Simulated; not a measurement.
Formation energy of PbS2 (fluorite structure)

Method: PBE, scalar-relativistic; no spin polarisation; PAW, 420 eV, 10×10×10 k-mesh, Gaussian smearing of 0.05 eV; PAW files: the program's generated set soft_2.

The structure was built from a prototype; whether the compound forms in it isn't claimed.

Symmetry: Fm-3m, No. 225, cubic system. The conventional cell has a = 6.782 Å, b = 6.782 Å, c = 6.782 Å, α = 90.00°, β = 90.00°, γ = 90.00°. Around Pb (site symmetry m-3m) lie 8 S at 2.94 Å. S (site symmetry -43m) has 4 Pb at 2.94 Å as nearest neighbours. (Shells end 15 % past the nearest neighbour.)

The elements were computed in their standard states with the same datasets, cutoff and functional. Absolute energies hang on the potentials; compare differences alone.

Energy of the relaxed cell (3 atoms, smearing extrapolated to zero): -13709.671 eV. Elements, in eV/atom: Pb -11906.418, S -902.059.

What is the formation energy?

[-13709.671 − (1 × -11906.418 + 2 × -902.059)] / 3 = 0.29 eV/atom, or 28 kJ per mole of atoms.

The value is for 0 K, without zero-point energy. Uncorrected semilocal values for oxides, chalcogenides and halides often miss by tenths of an eV an atom. A positive value means that this structure is unstable even against the elements at this level.

Spin–orbit coupling, which matters for such heavy elements, is left out. A displaced or strained copy of the relaxed cell lay 0.6 meV/atom lower, so on this mesh the structure isn't a minimum; in a metal a finer mesh can change so small a difference.

Time and hardware: of two timed runs behind this (PBE single point; inputs of 3 atoms), the shorter needed 2.4 s of wall time and the longer 10 s, on 2 threads of Intel Xeon Platinum 8488C (Sapphire Rapids). Launch command: `dft run input.yaml --threads 2 --pin off --max-ram 2662MiB --backend cpu --events-out ev --progress --plain --runs-dir out`. The hosts were shared, and the program was a development build.
